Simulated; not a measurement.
# Formation energy of VN in the NiAs-type structure

The computed numbers are results of PBE, scalar-relativistic (collinear spin) in a plane-wave PAW code at 420 eV, 14×14×6 k-mesh, Gaussian smearing of 0.05 eV. The datasets are the program's generated set soft_2.

This is a trial structure; measured cells of the compound in the Crystallography Open Database are in space group Fm-3m (rock salt).

It takes space group P6_3/mmc (No. 194, hexagonal). Conventional cell: a = 2.750 Å, b = 2.750 Å, c = 5.301 Å, α = 90.00°, β = 90.00°, γ = 120.00°. V (site symmetry -3m) has 6 N at 2.07 Å as nearest neighbours. N (site symmetry -6m2) has 6 V at 2.07 Å as nearest neighbours. (Neighbours are counted to 15 % beyond the shortest distance.)

The elements were computed in their standard states (gases as isolated molecules) with the same datasets, cutoff and functional. Absolute energies hang on the potentials; compare differences alone.

Energy of the relaxed cell (4 atoms, smearing extrapolated to zero): -6597.042 eV. Elements, in eV/atom: V -2912.411, N -384.013.

What is the formation energy?

[-6597.042 − (2 × -2912.411 + 2 × -384.013)] / 4 = -1.05 eV/atom, or -101 kJ per mole of atoms.

The value is for 0 K, without zero-point energy and without any correction for the binding of gas molecules. The functional's error in the binding of N₂ enters directly. A negative value shows stability against the elements alone, not against other compounds or structures.

Cost: the run behind this (4 atoms in its input, 2 SCF iterations) took 24 s (wall time) on 2 threads of Arm Neoverse V2, with a peak memory of 0.49 GiB. The command was `dft run input.yaml --threads 2 --pin off --max-ram 2662MiB --backend cpu --events-out ev --progress --plain --runs-dir out`. The host was shared with other jobs. The program was a development build.
